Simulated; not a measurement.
The calculation used DFT PBE, scalar-relativistic, plane waves, PAW. Settings: cutoff 420 eV, Γ-centred meshes spaced at most about 0.3 Å⁻¹, and about 0.25 Å⁻¹ or finer for metals (2π included), Gaussian smearing. No spin polarisation in the final relaxations.

All energies are static (0 K, no zero-point motion). All come from trial cells, and lower structures may exist.

Question: These unrelaxed guesses for ZnCd2S are each relaxed within their symmetry. Order them by the energy at which they end, lowest first.
A.

```cif
data_structure
_symmetry_space_group_name_H-M 'P6/mmm'
_symmetry_Int_Tables_number 191
_cell_length_a 3.8233
_cell_length_b 3.8233
_cell_length_c 8.0345
_cell_angle_alpha 90.000
_cell_angle_beta 90.000
_cell_angle_gamma 120.000
_cell_volume 101.71
loop_
_atom_site_label
_atom_site_type_symbol
_atom_site_symmetry_multiplicity
_atom_site_Wyckoff_symbol
_atom_site_fract_x
_atom_site_fract_y
_atom_site_fract_z
_atom_site_occupancy
Zn1 Zn 1 b 0.00000 0.00000 0.50000 1
Cd1 Cd 2 e 0.00000 0.00000 0.22667 1
S1 S 1 a 0.00000 0.00000 0.00000 1
```

B.

```cif
data_structure
_symmetry_space_group_name_H-M 'P4/mmm'
_symmetry_Int_Tables_number 123
_cell_length_a 4.3107
_cell_length_b 4.3107
_cell_length_c 4.3235
_cell_angle_alpha 90.000
_cell_angle_beta 90.000
_cell_angle_gamma 90.000
_cell_volume 80.34
loop_
_atom_site_label
_atom_site_type_symbol
_atom_site_symmetry_multiplicity
_atom_site_Wyckoff_symbol
_atom_site_fract_x
_atom_site_fract_y
_atom_site_fract_z
_atom_site_occupancy
Zn1 Zn 1 a 0.00000 0.00000 0.00000 1
Cd1 Cd 2 e 0.50000 0.00000 0.50000 1
S1 S 1 c 0.50000 0.50000 0.00000 1
```

C.

```cif
data_structure
_symmetry_space_group_name_H-M 'P6_3/mmc'
_symmetry_Int_Tables_number 194
_cell_length_a 3.7320
_cell_length_b 3.7320
_cell_length_c 12.9429
_cell_angle_alpha 90.000
_cell_angle_beta 90.000
_cell_angle_gamma 120.000
_cell_volume 156.12
loop_
_atom_site_label
_atom_site_type_symbol
_atom_site_symmetry_multiplicity
_atom_site_Wyckoff_symbol
_atom_site_fract_x
_atom_site_fract_y
_atom_site_fract_z
_atom_site_occupancy
Zn1 Zn 2 a 0.00000 0.00000 0.00000 1
Cd1 Cd 4 f 0.33333 0.66667 0.10022 1
S1 S 2 d 0.33333 0.66667 0.75000 1
```

D.

```cif
data_structure
_symmetry_space_group_name_H-M 'P4/mmm'
_symmetry_Int_Tables_number 123
_cell_length_a 3.8432
_cell_length_b 3.8432
_cell_length_c 5.4334
_cell_angle_alpha 90.000
_cell_angle_beta 90.000
_cell_angle_gamma 90.000
_cell_volume 80.25
loop_
_atom_site_label
_atom_site_type_symbol
_atom_site_symmetry_multiplicity
_atom_site_Wyckoff_symbol
_atom_site_fract_x
_atom_site_fract_y
_atom_site_fract_z
_atom_site_occupancy
Zn1 Zn 1 c 0.50000 0.50000 0.00000 1
Cd1 Cd 1 a 0.00000 0.00000 0.00000 1
Cd2 Cd 1 d 0.50000 0.50000 0.50000 1
S1 S 1 b 0.00000 0.00000 0.50000 1
```

Answer: C (ends in P6_3/mmc, 0 meV/atom), D (ends in P4/mmm, 64 meV/atom), B (ends in P4/mmm, 190 meV/atom), A (ends in P6/mmm, 0.33 eV/atom).

Cells relaxed within their symmetry can be saddle points. Some candidate types were left out of the draw beforehand, so a known form may be missing.

Timing: 4 of the runs behind this (PBE cell relaxation; inputs of 4 to 8 atoms) took 2 to 4.8 min of wall time each, on one thread of Intel Xeon Platinum 8259CL (Skylake/Cascade Lake). Launch command: `dft run input.yaml --threads 1 --pin off --max-ram 2560MiB --backend cpu --events-out ev --progress --plain --runs-dir out`. The hosts were shared, and the program was a development build.
